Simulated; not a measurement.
Level of theory: DFT PBE, scalar-relativistic, plane waves, PAW. Settings: cutoff 420 eV, Γ-centred meshes spaced at most about 0.3 Å⁻¹, and about 0.25 Å⁻¹ or finer for metals (2π included), Gaussian smearing. No spin polarisation.

These are static total energies at zero pressure.

**Question.** Order these relaxed structures of Te5Pd by energy, lowest first, with the energy over the lowest of them.
A.

```
Te Pd
1.0
     3.78934    2.18777    3.56888
    -3.78934    2.18777    3.56888
     0.00000   -4.37555    3.56888
Te Pd
5 1
Cartesian
  0.0000 0.0000 1.5454
  0.2269 2.1878 3.5689
  -2.0081 -0.8974 3.5689
  0.0000 0.0000 9.1612
  1.7812 -1.2904 3.5689
  0.0000 0.0000 5.3533
```

B.

```
Te Pd
1.0
     6.25795    0.00000    0.00000
     0.00000    6.25795    0.00000
     0.00000    0.00000    6.25795
Te Pd
5 1
Cartesian
  4.7804 4.7804 4.7804
  1.4775 1.4775 4.7804
  1.4775 4.7804 1.4775
  4.7804 1.4775 1.4775
  3.1290 3.1290 3.1290
  0.0000 0.0000 0.0000
```

**Answer.** A (0 meV/atom), B (376 meV/atom). Forms: A R32; B P-43m. Counting Te atoms around Pd (those within 1.25 times the shortest such distance or 1.15 times the sum of covalent radii, 1.27 where that leaves under three): A has Pd 6; B has Pd 4. A holds Te–Te bonds in all directions (shortest 2.99 Å); B holds Te–Te units of three or more atoms (shortest 2.86 Å). Both come from invented guesses. Even the lowest of the cells shown lies +0.08 eV/atom against the elements.

Spin–orbit coupling, which can matter for Te, is left out. Cells relaxed within their symmetry can be saddle points. Some types were kept out of the candidates beforehand, so the set may lack a known form.
